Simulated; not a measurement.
Level of theory: DFT PBE, scalar-relativistic, plane waves, PAW. The screen uses 420 eV, coarse Γ-centred meshes (up to 0.6 Å⁻¹ on the start cell), Gaussian smearing of 0.2 eV, tolerances of 0.08 eV/Å and 0.8 GPa and 16 steps at most, with the symmetry of each start kept. Magnetic atoms start with parallel moments. Energies are free energies per atom, good to about 0.1 eV/atom between metallic cells, end volumes are rough, and groups of ends are read at 0.1 Å.

Two trial cells of ZnCu₂Br₃, not yet relaxed:

A.

```xyz
6
Lattice="4.3741 0.0000 0.0000 -2.1871 3.7881 0.0000 0.0000 0.0000 9.9963" Properties=species:S:1:pos:R:3 pbc="T T T"
Zn    2.1871    1.2627    0.0000
Cu    0.0000    2.5254    2.3903
Cu    0.0000    2.5254    7.6059
Br    2.1871    1.2627    4.9981
Br    0.0000    0.0000    0.0000
Br    0.0000    0.0000    4.9981
```

B.

```xyz
6
Lattice="4.9835 0.0000 0.0000 -2.4918 4.3159 0.0000 0.0000 0.0000 7.0257" Properties=species:S:1:pos:R:3 pbc="T T T"
Zn    0.0000    0.0000    0.0000
Cu    0.0000    2.8773    0.0000
Cu    2.4918    1.4386    0.0000
Br    0.0000    0.0000    1.6758
Br    0.0000    0.0000    5.3499
Br    0.0000    0.0000    3.5129
```

Task: Does the order of the two change on relaxation?

Result: As given, A is lower by 3.51 eV/atom. Relaxed, B is lower by 0.42 eV/atom, so the order turns round. A goes from P-6m2 at 27.6 Å³/atom to P-6m2 at 23.7 Å³/atom and gains 0.55 eV/atom. B goes from P6/mmm at 25.2 Å³/atom to P6/mmm at 28.3 Å³/atom and gains 4.48 eV/atom. The closest pair in A goes from Zn–Br and Br–Br at 2.53 Å to Cu–Cu at 2.31 Å. The closest pair in B goes from Zn–Br at 1.68 Å to Zn–Cu and Cu–Cu at 2.51 Å. At the end: counting Br atoms around Cu and Zn (those within 1.25 times the shortest such distance or 1.15 times the sum of covalent radii; a plus sign parts nearer from farther groups; the shortest distance is added where it is long for a bond), A has Zn 3+2, Cu 3+6 from 3.1 Å and B has Zn 2, Cu 6 from 3.6 Å. B holds Br–Br units of three or more atoms (shortest 2.59 Å); in A the shortest Br–Br distance is 2.85 Å, near bonding range too. The lowest end among all the guesses of this search lies 0.28 eV/atom under the better of the two.

No Hubbard U is applied to the 3d shell of Cu. The starting moments died out in these cells; another start or a finer mesh might hold them.

Timing: of two of the runs behind this (PBE cell relaxation; inputs of 6 atoms), the shorter needed 2.4 min of wall time and the longer 3.6 min, on one thread of Arm Neoverse V2. Launch command: `dft run input.yaml --threads 1 --pin off --max-ram 2560MiB --backend cpu --events-out ev --progress --plain --runs-dir out`. The hosts were shared with other jobs. The program was a development build.
